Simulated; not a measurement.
Stability test of a InRu cell

The calculation used an electronic-structure code, DFT PBE, scalar-relativistic, plane waves, PAW. Settings: cutoff 420 eV, Γ-centred mesh 24×24×14 on the computed 2-atom cell, Gaussian smearing of 0.10 eV; no spin polarisation.

The cell below (2 atoms, P-6m2 (No. 187)) is relaxed within its symmetry. It is a trial structure, and others of InRu can lie lower.

```
In Ru
1.0
     3.07055    0.00000    0.00000
    -1.53527    2.65917    0.00000
     0.00000    0.00000    4.26921
In Ru
1 1
Direct
  0.00000 0.00000 0.00000
  0.66667 0.33333 0.50000
```

For the test a repeat of it with 8 atoms was strained at random by about 1.5 %, the atoms were moved at random (σ = 0.05 Å), and all was relaxed without symmetry on a coarse k mesh with 0.1 eV smearing.

For metals, differences of a few meV/atom aren't resolved.

Task: Does it come back?

Result: It returns to P-6m2 (No. 187), within 1 meV/atom of the start's energy. So it is a local minimum, stable against the distortions that fit this cell and this draw; softer or longer ones aren't excluded.

Cost: 3 runs of about 9.8 core-minutes in all, on Intel Xeon Platinum 8488C (Sapphire Rapids) (shared hosts).